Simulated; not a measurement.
## BAs

```
CELL_PARAMETERS angstrom
3.38419 0.00000 0.00000
-1.69210 2.93080 0.00000
0.00000 0.00000 5.60037
ATOMIC_POSITIONS crystal
B 0.33333 0.66667 0.00084
B 0.66667 0.33333 0.50084
As 0.33333 0.66667 0.37516
As 0.66667 0.33333 0.87516
```

Atom numbers follow the list: B1, B2, As3, As4.

The structure comes from a relaxation in the same program, started in the wurtzite type, and has space group P6_3mc. Whether it is a known phase or the ground state wasn't checked.

Levels of theory: DFT, PBE, all-electron LAPW, scalar-relativistic; DFT, PBE, PAW with the program's default frozen-core files, scalar-relativistic; DFT, PBE, all-electron PAW with datasets made for the crystal, scalar-relativistic.

For LAPW: a Γ-centred 11×11×6 k mesh, Fermi–Dirac smearing of 0.08 eV, basis error target 0.5 meV/atom, no spin polarisation. PAW takes a cutoff of 420 eV at this cell. The crystal-made all-electron datasets (AE datasets) take a cutoff of 240 eV at this cell. The runs share mesh, smearing and spin set-up. Values come from LAPW unless marked.

| Item | Value |
| --- | --- |
| Band gap | 1.15 eV, indirect from Γ to M (0.5, 0, 0) |
| Smallest direct gap on the path | 2.08 eV |
| Löwdin charges (with 0.08 e of the cell spilling out of the atomic basis, so their sizes and signs hang on that basis) | B1 -0.60, As3 0.64 e |
| Bader charges (from the PAW run) | B1 +0.12, As3 -0.12 e |
| Field gradients Vzz (crystal-made datasets) | B1 0.12 (η = 0.00), As3 1.21 (η = 0.00) in 10²¹ V/m² |
| Volume per atom | 93.7 bohr³ |
| Pressure at this cell | -0.04 GPa |

Run times: 3 timed runs behind this (inputs of 4 atoms) took 24 s to 1.7 min of wall time each, on one thread (processor not recorded). The program was a development build.
